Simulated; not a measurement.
## SCF log, GeAs3

GeAs3 is taken as a thin unrelaxed slab with vacuum, 16 atoms in the cell.

The calculation used DFT, PBE, PAW, plane waves, scalar-relativistic.

Input file:

```yaml
crystal:
  lattice:
    - [5.561859, 0.0, 0.0]
    - [-0.570452, 5.54272, 0.0]
    - [0.0, 0.0, 21.316669]
  atoms:
    - { symbol: As, position: [0.178967, 0.824885, 0.067993] }
    - { symbol: As, position: [0.059379, 0.939442, 0.322716] }
    - { symbol: As, position: [0.114339, 0.335712, 0.204838] }
    - { symbol: As, position: [0.018672, 0.446818, 0.465972] }
    - { symbol: As, position: [0.677026, 0.884667, 0.206468] }
    - { symbol: As, position: [0.563751, 0.982203, 0.469404] }
    - { symbol: As, position: [0.707102, 0.282997, 0.19443] }
    - { symbol: As, position: [0.608535, 0.378334, 0.44727] }
    - { symbol: As, position: [0.232434, 0.222628, 0.051066] }
    - { symbol: As, position: [0.132869, 0.3188, 0.314265] }
    - { symbol: As, position: [0.78364, 0.753311, 0.053317] }
    - { symbol: As, position: [0.668614, 0.866787, 0.311468] }
    - { symbol: Ge, position: [0.709832, 0.282123, 0.06593] }
    - { symbol: Ge, position: [0.619234, 0.390808, 0.325656] }
    - { symbol: Ge, position: [0.190935, 0.804397, 0.192293] }
    - { symbol: Ge, position: [0.077092, 0.920158, 0.451615] }
hamiltonian:
  xc: pbe
  pseudopotentials: { kind: paw }
basis:
  ecutwfc: 420
kpoints:
  mp_grid: { grid: [4, 4, 1] }
scf:
  occupations: { method: fermi_dirac, width: 0.05 }
  lower_state_search: "off"
  algorithm: density_mixing
  max_iter: 80
  mixing: { algorithm: broyden, ndim: 8, beta: 1.0, preconditioner: none }
output:
  forces: true
  stress: false
```

The run was started with:
```sh
dft run input.yaml --threads 2 --pin off --max-ram 5120MiB --backend cpu --events-out ev --progress --plain --runs-dir out
```

Output (shortened):

```
Pseudopotentials: kind: paw
Pseudopotential: As, paw, valence charge 15, recommended cutoff 420 eV (normal), As.paw
Pseudopotential: Ge, paw, valence charge 14, recommended cutoff 420 eV (normal), Ge.paw
Functional definition: PBE
Crystal: 16 atoms, lattice volume = 657.147 Å³
Basis set: ecut = 420 eV, 12863 PW (Γ), exchange–correlation on 80×80×288 points (8 copies of the dense FFT grid, shifted against one another)
Bands: 134, of which v1, the nominal top of the filled ones, is band 118 counted from 1 (117 counted from 0)
Symmetry: 1 space group operations
Space group: P1 (ITA 1), of the structure as read, at distance tolerance 8.7e-5 Å
k-points: 10 of 16 (time reversal used)
Non-local potential: As, projectors of the file, l = 0: 2, l = 1: 2, l = 2: 3, l = 3: 1
Non-local potential: Ge, projectors of the file, l = 0: 2, l = 1: 2, l = 2: 3, l = 3: 1
Initial density: superposition of atomic densities (neutral atoms: chi_scale 0, normalization atom), corrected by the library's trained network
Initial wavefunctions: pseudopotential atomic-orbital guess
Functional: x = pbe(κ = 0.804, μ = 0.2195149727645171), c = pbe(β = 0.06672455060314922)
SCF iter   1: F=—  HF=-75447.374439 eV  |F-HF|=—  |Δ(HF+E_count)|=         —  Δρ=2.40e-3  dr2=1.16e-1  ethr=1.77e-3  ⟨swp⟩=6.2  Hψ=4986  notcnv=0  defer=21
SCF iter   2: F=—  HF=-75448.038329 eV  |F-HF|=—  |Δ(HF+E_count)|=   6.64e-1  Δρ=8.44e-3  dr2=9.98e0  ethr=4.93e-5  ⟨swp⟩=3.1  Hψ=2795  notcnv=0  defer=76  κ⁻¹=1.0e0(r=1)
SCF iter   3: F=—  HF=-75447.687671 eV  |F-HF|=—  |Δ(HF+E_count)|=   3.51e-1  Δρ=7.53e-3  dr2=1.12e1  ethr=4.93e-5  ⟨swp⟩=4.5  Hψ=3185  notcnv=0  defer=73  κ⁻¹=7.8e-2(r=2)
SCF iter   4: F=—  HF=-75447.414835 eV  |F-HF|=—  |Δ(HF+E_count)|=   2.73e-1  Δρ=2.77e-3  dr2=9.87e-1  ethr=4.93e-5  ⟨swp⟩=3.6  Hψ=2715  notcnv=0  defer=63  κ⁻¹=2.2e-3(r=3)
SCF iter   5: F=—  HF=-75447.362551 eV  |F-HF|=—  |Δ(HF+E_count)|=   5.23e-2  Δρ=8.49e-4  dr2=2.19e-2  ethr=4.93e-5  ⟨swp⟩=2.8  Hψ=1732  notcnv=0  defer=63  κ⁻¹=2.0e-4(r=4)
SCF iter   6: F=—  HF=-75447.359885 eV  |F-HF|=—  |Δ(HF+E_count)|=   2.67e-3  Δρ=5.87e-4  dr2=9.93e-3  ethr=9.26e-6  ⟨swp⟩=2.0  Hψ=1633  notcnv=0  defer=63  κ⁻¹=6.9e-5(r=5)
SCF iter   7: F=—  HF=-75447.358377 eV  |F-HF|=—  |Δ(HF+E_count)|=   1.51e-3  Δρ=1.83e-4  dr2=8.14e-4  ethr=4.21e-6  ⟨swp⟩=2.0  Hψ=1579  notcnv=0  defer=63  κ⁻¹=1.0e-5(r=6)
[... 2 iterations left out ...]
SCF iter  10: F=—  HF=-75447.358196 eV  |F-HF|=—  |Δ(HF+E_count)|=   1.19e-5  Δρ=1.67e-5  dr2=7.16e-6  ethr=3.35e-8  ⟨swp⟩=2.0  Hψ=1633  notcnv=0  defer=63  κ⁻¹=1.8e-7(r=8)
SCF iter  11: F=—  HF=-75447.358194 eV  |F-HF|=—  |Δ(HF+E_count)|=   1.16e-6  Δρ=1.05e-5  dr2=4.08e-6  ethr=3.03e-9  ⟨swp⟩=2.2  Hψ=1772  notcnv=0  defer=63  κ⁻¹=2.0e-7(r=8)
SCF iter  12: F=—  HF=-75447.358194 eV  |F-HF|=—  |Δ(HF+E_count)|=   3.79e-7  Δρ=7.29e-6  dr2=2.37e-6  ethr=1.73e-9  ⟨swp⟩=2.0  Hψ=1596  notcnv=0  defer=63  κ⁻¹=1.3e-6(r=8)
SCF iter  13: F=—  HF=-75447.358194 eV  |F-HF|=—  |Δ(HF+E_count)|=   3.92e-7  Δρ=1.12e-5  dr2=2.43e-5  ethr=1.00e-9  ⟨swp⟩=2.0  Hψ=1504  notcnv=0  defer=63  κ⁻¹=1.3e-5(r=8)
SCF iter  14: F=—  HF=-75447.358194 eV  |F-HF|=—  |Δ(HF+E_count)|=   4.42e-7  Δρ=6.61e-6  dr2=7.32e-6  ethr=1.00e-9  ⟨swp⟩=2.0  Hψ=1446  notcnv=0  defer=63  κ⁻¹=5.9e-5(r=8)
SCF iter  15: F=—  HF=-75447.358194 eV  |F-HF|=—  |Δ(HF+E_count)|=   2.61e-7  Δρ=2.01e-6  dr2=1.56e-7  ethr=1.00e-9  ⟨swp⟩=2.0  Hψ=1416  notcnv=0  defer=63  κ⁻¹=4.1e-5(r=8)
SCF iter  16: F=-75447.358194 eV  HF=-75447.358194 eV  |F-HF|=3.53e-8  |Δ(HF+E_count)|=   2.54e-8  Δρ=1.11e-6  dr2=3.83e-8  ethr=4.24e-11  ⟨swp⟩=4.7  Hψ=4114  notcnv=0
SCF 1 converged in 16 iterations: F = -75447.358194 eV  dr2 = 3.83e-8
  greatest PAW one-centre occupation: 0.999 electrons in one spin orbital (limit 2), on the As atom at site 1 (counted from 0), in its partial waves of l = 2
SCF converged after 16 iterations
Stability not checked: this state was not tested for a lower state beside it, because the mixer in use, unlike msr1, does not test its closes by its own steps (another_mixer; see scf.mixing.algorithm and scf.lower_state_search)
Free energy (F): -75447.358194 eV
Harris-Foulkes:  -75447.358194 eV  (|F-HF|=3.53e-8)
Internal energy: -75447.276418 eV  (E = F + TS)
E sigma→0 (E₀):  -75447.317306 eV
Entropy (-TS):   -0.081775 eV (-5.111 meV/atom)
Fermi energy:    2.788970 eV
--- Per-component energies (eV) ---
  E_band       = -5016.565820
  E_kinetic    = 1682.748840
  E_local      = -167951.948286  (includes V_loc(G=0)·N_el)
  E_nonlocal   = -6385.266296
  E_hartree    = 83640.893017
  E_xc         = -1253.866544
  E_vxc        = -1209.352488  (∫ρ·V_xc dr)
  E_paw        = -30083.898327  (= ΣΔE_a)
  E_vpaw       = 1565.483881  (= ΣTr[D̂ρ^β])
  E_aug_tail   = 0.001281  (compensation charges beyond the density's cutoff)
  E_ewald      = 44904.059896
  E_smearing   = -0.081775  (= −TS)
  E_closure    = -0.000000  (closes the sum)
  Σ components = -75447.358194   (vs F -75447.358194, Δ=0.00e0)
--- Forces (eV/Å), atoms counted from 1 ---
  atom   1  As     2.15188691    -1.61407136     0.72370106
  atom   2  As     3.71797244    -4.73570185     1.56684074
  atom   3  As     2.44362245     0.87263041    -1.72569948
  atom   4  As     1.13528120     0.31407420    -0.00037148
  atom   5  As    -0.68885438    -3.13450944    -2.84015060
  atom   6  As    -0.32143977    -1.80545653     0.15002782
  atom   7  As    -2.27526755     2.68030307    -1.02184564
  atom   8  As    -0.92657262     1.57597532    -0.49500944
  atom   9  As     0.21136114     2.06633375    -0.06416777
  atom  10  As     0.72311418     5.26867552     1.35983000
  atom  11  As    -2.41129767    -0.41646938    -0.17752317
  atom  12  As    -3.79058748    -1.10781585     2.66549776
  atom  13  Ge    -0.19582417     0.19096154     0.41892194
  atom  14  Ge    -0.27723674     0.12814680    -0.05689549
  atom  15  Ge     0.18754739    -0.04931354    -0.02712818
  atom  16  Ge     0.31628738    -0.23377021    -0.47604355
  max |Σ_I F_I| component: 1.55e-5 eV/Å
```

The run took 60 s on 2 threads of Arm Neoverse V2, on a shared host, peak memory 1.5 GiB.
